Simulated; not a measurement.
All numbers below come from an electronic-structure code, DFT PBE, scalar-relativistic, plane waves, PAW. All cells share a 420 eV cutoff and Γ-centred k meshes spaced at most about 0.3 Å⁻¹ (about 0.25 or finer for metals, 2π included). No spin polarisation.

All energies are static (0 K, no zero-point motion).

Compare these two cells of BeSeS₃, each relaxed at this level.

A.

```
CELL_PARAMETERS angstrom
3.29969 1.90508 3.86492
-3.29969 1.90508 3.86492
0.00000 -3.81015 3.86492
ATOMIC_POSITIONS crystal
Be 0.83195 0.83195 0.83195
Se 0.52374 0.52374 0.52374
S 0.08785 0.59620 0.59620
S 0.59620 0.59620 0.08785
S 0.59620 0.08785 0.59620
```

B.

```
CELL_PARAMETERS angstrom
3.52745 0.00000 0.00000
0.00000 3.97544 5.52622
0.00000 -3.97544 5.52622
ATOMIC_POSITIONS crystal
Be 0.00000 0.48097 0.48097
Se 0.50000 0.03739 0.03739
S 0.50000 0.62483 0.32420
S 0.00000 0.16065 0.16065
S 0.50000 0.32420 0.62483
```

Question: Which form is favoured at zero pressure, and by what margin per atom?

Answer: B is lower, by 28 meV/atom. A has space group R3m (No. 160), 29.2 Å³/atom and no gap on its mesh; B has space group Amm2 (No. 38), 31.0 Å³/atom and no gap. Counting S atoms around Be and Se (those within 1.25 times the shortest such distance or 1.15 times the sum of covalent radii), A has Be 3, Se 3 and B has Be 4, Se 2. B holds S–S pairs (shortest 2.39 Å); in A the shortest S–S distance is 3.24 Å. Even the lower one lies +0.11 eV/atom against the reference forms of the elements (uncorrected), so neither is stable at this level. Both come from invented guesses.

The k mesh leaves some 4 meV/atom of noise in the energy of each metallic cell. No dispersion correction is applied, so the spacing and binding between layers, chains or molecules are poorly described (R3m, Amm2), and this can change margins and order among such cells. The zero gap of R3m may come from the functional, which often closes small gaps. Cells relaxed within their symmetry can be saddle points.
